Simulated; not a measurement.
# NaGdS2 (NaFeO2-type structure)

Method: PBE+U (U_eff = 6 eV on Gd 4f), scalar-relativistic; collinear spin; PAW, 420 eV, Γ-centred 8×8×8 mesh, 0.05 eV Gaussian smearing. The datasets are the program's generated set soft_2.

```
CELL_PARAMETERS angstrom
2.01877 1.16554 6.69073
-2.01877 1.16554 6.69073
0.00000 -2.33108 6.69073
ATOMIC_POSITIONS crystal
Na 0.50000 0.50000 0.50000
Gd 0.00000 0.00000 0.00000
S 0.25708 0.25708 0.25708
S 0.74292 0.74292 0.74292
```

The start was a prototype's sites filled with these elements; the Crystallography Open Database holds the compound in this structure.

Starting moments: Gd 7.7 μB on each such atom, all parallel.

The open shells were started in several ways at this geometry:
- carried from the relaxation
- from atoms, symmetry kept, no search for lower states
- from atoms, default search
- typed occupation matrices (real harmonics drawn at random), symmetry off
- typed occupation matrices (random orbitals), symmetry off
- from atoms, wider search

Problem. Do they end in different states?

Solution. No. All 6 end within 0.5 meV/atom, with a gap of 1.99 eV, spin moments Gd 6.98 μB and occupations Gd2 up: 1.00 1.00 1.00 1.00 1.00 1.00 1.00; Gd2 down: 0.00 0.00 0.00 0.00 0.01 0.01 0.01.

For elements this heavy, spin–orbit coupling would shift levels and gaps; it isn't included here. Site moments are of spin, integrated over atomic spheres.

Time and hardware: 7 of the runs behind this (inputs of 4 atoms) took 29 s to 4.5 min of wall time each (median 71 s), on 2 threads (processor not recorded). Of these: PBE+U single point (5 runs), 29 s to 4.5 min each; PBE+U fixed-volume relaxation, 97 s. This isn't a like-for-like benchmark. The program was a development build.
